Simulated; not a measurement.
Calculated ⁹¹Zr NMR of the central transition for ZrO2

Cell: an entry of the Crystallography Open Database (COD), ions relaxed with PBE at fixed cell.

```cif
data_ZrO2
_symmetry_space_group_name_H-M 'Pca2_1'
_symmetry_Int_Tables_number 29
_cell_length_a 5.2600
_cell_length_b 5.0680
_cell_length_c 5.0770
_cell_angle_alpha 90.000
_cell_angle_beta 90.000
_cell_angle_gamma 90.000
loop_
_atom_site_label
_atom_site_type_symbol
_atom_site_symmetry_multiplicity
_atom_site_Wyckoff_symbol
_atom_site_fract_x
_atom_site_fract_y
_atom_site_fract_z
Zr Zr 4 a 0.9690 0.7329 0.7535
O5 O 4 a 0.6315 0.9287 0.8894
O9 O 4 a 0.7672 0.4610 0.0011
```

One atom of each set is listed.

Computed with an electronic-structure code: DFT, PBE, plane waves and PAW, with spin–orbit coupling, 420 eV cutoff, Γ-centred 6×6×6 k-points, Fermi–Dirac smearing 0.02 eV.

⁹¹Zr has I = 5/2 and Q = -176.0 mb (Pyykkö 2018); at 28.2 T its Larmor frequency is ν₀ = 112.1 MHz. Only the quadrupole interaction is simulated: positions count from each site's isotropic chemical shift, and shift anisotropy, dipolar and J coupling are left out.

Task: Simulate the second-order pattern (static powder, Gaussian broadening 6 kHz) of site Zr (7 O at 2.04–2.26 Å).

Result: The calculation gives C_Q = -18.8 MHz and η = 0.82, so ν_Q = 2.82 MHz and the centre of gravity lies at -208 ppm (-23.3 kHz).

offset (kHz), height and a bar:
```
   -126.2          0 
   -119.9          2 #
   -113.6         22 #######
   -107.3         31 #########
   -101.0         32 ##########
    -94.8         34 ##########
    -88.5         35 ##########
    -82.2         36 ###########
    -75.9         38 ###########
    -69.6         40 ############
    -63.4         42 ############
    -57.1         44 #############
    -50.8         47 ##############
    -44.5         50 ###############
    -38.2         54 ################
    -31.9         59 ##################
    -25.7         65 ####################
    -19.4         76 #######################
    -13.1         97 #############################
     -6.8         96 #############################
     -0.5         89 ###########################
      5.7        100 ##############################
     12.0         96 #############################
     18.3         59 ##################
     24.6         38 ###########
     30.9         34 ##########
     37.2         32 #########
     43.4         30 #########
     49.7         28 ########
     56.0         19 ######
     62.3          2 #
     68.6          0
```

At this cell the PBE pressure is 6 GPa, so with PBE the cell would grow if it were relaxed.

Hardware: 4 threads of AMD EPYC 9R45 (Zen 5) (x86_64; 16 cores open to the job, memory cap 8.0 GiB, no GPU), a shared host with a load of 0.4 a core. Wall time 42 s, CPU time 2.7 min, peak memory 2.7 GiB.
